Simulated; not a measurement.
The cell is AlGaN2 as one 8-atom ordering (R3m) on the zincblende lattice; cell and atoms were relaxed with r2SCAN. It is trigonal, R3m (No. 160); a = 3.135 Å, c = 30.732 Å in the conventional setting, 10.90 Å³ an atom. Al has 4 N at 1.88–1.91 Å; Al has 4 N at 1.89–1.91 Å; Ga has 4 N at 1.93–1.96 Å; Ga has 4 N at 1.93–1.94 Å; N has 4 Al at 1.89–1.91 Å; N has 3 Al at 1.91 Å and 1 Ga at 1.96 Å; N has 4 Ga at 1.93–1.94 Å; N has 1 Al at 1.88 Å and 3 Ga at 1.93 Å.

```cif
data_structure
_symmetry_space_group_name_H-M 'R3m:H'
_symmetry_Int_Tables_number 160
_cell_length_a 3.1353
_cell_length_b 3.1353
_cell_length_c 30.7321
_cell_angle_alpha 90.000
_cell_angle_beta 90.000
_cell_angle_gamma 120.000
_cell_volume 261.62
loop_
_atom_site_label
_atom_site_type_symbol
_atom_site_symmetry_multiplicity
_atom_site_Wyckoff_symbol
_atom_site_fract_x
_atom_site_fract_y
_atom_site_fract_z
_atom_site_occupancy
Al1 Al 3 a 0.00000 0.00000 0.00087 1
Al2 Al 3 a 0.66667 0.33333 0.08248 1
Ga1 Ga 3 a 0.33333 0.66667 0.16576 1
Ga2 Ga 3 a 0.00000 0.00000 0.25085 1
N1 N 3 a 0.66667 0.33333 0.02082 1
N2 N 3 a 0.33333 0.66667 0.10203 1
N3 N 3 a 0.00000 0.00000 0.18759 1
N4 N 3 a 0.66667 0.33333 0.27292 1
```

4 runs of the program on this cell differ in the functional (and in the settings that go with it). Levels are in eV from each run's valence top; v1 is the last filled band, c1 the first empty one.

Run A, mean stress -0.3 GPa (compression positive):

| point | v2 | v1 | c1 | c2 |
| --- | --- | --- | --- | --- |
| Γ | 0.00 | 0.00 | 3.87 | 6.18 |
| T | -0.02 | -0.02 | 4.65 | 5.24 |
| H₂ | -2.05 | -1.90 | 6.80 | 7.08 |
| L | -1.45 | -1.24 | 4.83 | 5.30 |
| S₀ | -2.13 | -1.86 | 6.79 | 7.21 |
| F | -1.08 | -1.04 | 4.20 | 6.67 |

Run B, mean stress -0.4 GPa (compression positive):

| point | v2 | v1 | c1 | c2 |
| --- | --- | --- | --- | --- |
| Γ | 0.00 | 0.00 | 4.58 | 6.91 |
| T | -0.02 | -0.02 | 5.38 | 5.97 |
| H₂ | -2.07 | -1.92 | 7.54 | 7.82 |
| L | -1.46 | -1.25 | 5.56 | 6.04 |
| S₀ | -2.15 | -1.87 | 7.54 | 7.96 |
| F | -1.09 | -1.05 | 4.92 | 7.41 |

Run C, mean stress +5.4 GPa (compression positive):

| point | v2 | v1 | c1 | c2 |
| --- | --- | --- | --- | --- |
| Γ | 0.00 | 0.00 | 2.58 | 4.73 |
| T | -0.01 | -0.01 | 3.35 | 3.92 |
| H₂ | -1.90 | -1.76 | 5.47 | 5.76 |
| L | -1.33 | -1.14 | 3.64 | 4.12 |
| S₀ | -1.98 | -1.72 | 5.47 | 5.86 |
| F | -1.00 | -0.96 | 3.05 | 5.30 |

Run D, mean stress 0.0 GPa (compression positive):

| point | v2 | v1 | c1 | c2 |
| --- | --- | --- | --- | --- |
| Γ | 0.00 | 0.00 | 3.07 | 5.28 |
| T | -0.01 | -0.01 | 3.80 | 4.47 |
| H₂ | -1.96 | -1.82 | 6.09 | 6.34 |
| L | -1.39 | -1.18 | 4.19 | 4.60 |
| S₀ | -2.04 | -1.78 | 6.08 | 6.47 |
| F | -1.05 | -1.00 | 3.56 | 5.87 |

**Question.** Match the runs to PBE, r2SCAN, HSE06, PBE0.

**Answer.** A is HSE06, B is PBE0, C is PBE, D is r2SCAN. In order of the gap: PBE 2.58, r2SCAN 3.07, HSE06 3.87, PBE0 4.58 eV. The stress vanishes for r2SCAN, which relaxed the cell.

Simulation only: spin-unpolarised, and no claim that this is the phase found in nature.

The program warns that its thresholds are loose for a hybrid's stress.

Wall-clock times with 8 atoms in the input: PBE band structure, 7.3 s; r2SCAN single point, 9.7 s; r2SCAN relaxation, 22 s; PBE relaxation, 40 s; HSE06 single point, 2.7 min; PBE0 single point, 2.8 min. They ran on 4 threads of AMD EPYC 9R14 (Zen 4). Launch command: `dft run input.yaml --threads 4 --pin off --max-ram 6451MiB --backend cpu --events-out ev --progress --plain --runs-dir out`. This isn't a like-for-like benchmark. The hosts were shared, and the program was a development build.
